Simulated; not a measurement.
# Relaxing sodium (hcp)

These are results of DFT, revPBE, plane waves (420 eV) with PAW, scalar-relativistic, not measurements. The PAW files were generated under PBE, with cores re-solved for the functional.

k-point mesh 10×10×5, Fermi-Dirac smearing 0.1 eV, no spin polarisation. Cell and atoms relax.

Starting structure:

```yaml
crystal:
  lattice:
    - [3.76404, 0.00000, 0.00000]
    - [-1.88202, 3.25976, 0.00000]
    - [0.00000, 0.00000, 6.14668]
  atoms:
    - { symbol: Na, position: [0.33333, 0.66667, 0.25000] }
    - { symbol: Na, position: [0.66667, 0.33333, 0.75000] }
```

**Question.** What cell does the relaxation end in?

**Answer.** P6_3/mmc with a = 3.821 Å, c = 6.240 Å (c/a = 1.633); 39.44 Å³ per atom against 37.71 at the start (4.6 %).

**Question.** How much energy does the relaxation gain?

**Answer.** 1.9 meV per atom.

Path of the relaxation (the plane waves are chosen anew near the end, which can shift the energy a little):

```csv
step,E − E(final) (meV/atom),V (Å³/atom),P (GPa),max force (eV/Å)
0,1.91,37.709,0.35,0.000
1,1.22,38.063,0.28,0.000
2,0.01,39.443,0.01,0.000
3,0.00,39.443,0.01,0.000
```

Timing: the revPBE relaxation behind this (2 atoms in its input) took 3.4 s of wall time on 2 threads (processor not recorded). The program was a development build.
